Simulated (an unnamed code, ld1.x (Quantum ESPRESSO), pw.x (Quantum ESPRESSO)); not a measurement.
**tungsten: does the PAW potential hold in the solid?**

* Element: W
* Generator: ld1.x (Quantum ESPRESSO) 7.5
* Type: PAW
* Functional: PBE
* Relativity: scalar-relativistic
* Frozen core: [Kr] 4d10 4f14
* Valence charge: 14
* Reference configuration: 5s2 5p6 5d4 6s1 6p1
* Partial waves: 5s (bound): rcut 1.45, rcutus 1.55 bohr; 6s (bound): rcut 1.45, rcutus 1.55 bohr; 5p (bound): rcut 1.65, rcutus 1.90 bohr; 6p (bound): rcut 1.65, rcutus 1.90 bohr; 5d (bound): rcut 1.50, rcutus 1.65 bohr; 5d channel at -0.05 Ry: rcut 1.50, rcutus 1.65 bohr
* Local potential: all-electron potential smoothed inside 1.80 bohr (lloc = -1)
* Core correction: Bessel-smoothed model core, default radius (core density twice the valence density)
* Augmentation charge: PSQ, inside the norm-conserving radii

Atomic tests: largest excitation error: -173 meV (all-electron minus pseudo) for 5s1 5p6 5d4 6s2 6p0, out of 7 test configurations; lowest eigenvalue of the overlap operator: -24.38 (s channel); it is negative, so in a basis up to 400 Ry S is not positive definite; density cutoff estimated by the generator: 188 Ry.

Crystal test: bcc W in pw.x 7.5, no spin, 14³ k-points, Fermi–Dirac smearing 0.01 Ry, cutoffs 40/320 Ry. The lattice is a test structure that the element need not adopt, and mesh and smearing are coarse.

pw.x input:

```
&control
  calculation='scf', prefix='x', pseudo_dir='./', outdir='./tmp', tstress=.true., disk_io='none'
/
&system
  ibrav=0, nat=1, ntyp=1, ecutwfc=40, ecutrho=320, nbnd=15,
  occupations='smearing', smearing='fd', degauss=0.01
/
&electrons
  conv_thr=1e-09, mixing_beta=0.4, electron_maxstep=70
/
ATOMIC_SPECIES
W 1.0 W.UPF
CELL_PARAMETERS angstrom
  -1.59168867 1.59168867 1.59168867
  1.59168867 -1.59168867 1.59168867
  1.59168867 1.59168867 -1.59168867
ATOMIC_POSITIONS crystal
W 0.0000 0.0000 0.0000
K_POINTS automatic
14 14 14 0 0 0
```

```bash
pw.x < W.scf.in > W.scf.out
```

Question: How does the run end?

Answer: Failed (cdiaghg: S matrix not positive definite). The atomic test gives a lowest overlap eigenvalue of -24.38 in the s channel. The ghost test of this file was not conclusive. Its overlap operator is not positive definite. The log shows:

```
Message from routine setup:
     using ibrav=0 with symmetry is DISCOURAGED, use correct ibrav instead
     lattice parameter (alat)  =       5.2098  a.u.
     unit-cell volume          =     108.8506 (a.u.)^3
     number of electrons       =        14.00
     number of Kohn-Sham states=           15
     kinetic-energy cutoff     =      40.0000  Ry
     charge density cutoff     =     320.0000  Ry
     scf convergence threshold =      1.0E-09
     Exchange-correlation= SLA  PW   PBX  PBC
     number of k points=   104  Fermi-Dirac smearing, width (Ry)=  0.0100
     iteration #  1     ecut=    40.00 Ry     beta= 0.40
     Error in routine cdiaghg (46):
     S matrix not positive definite
```
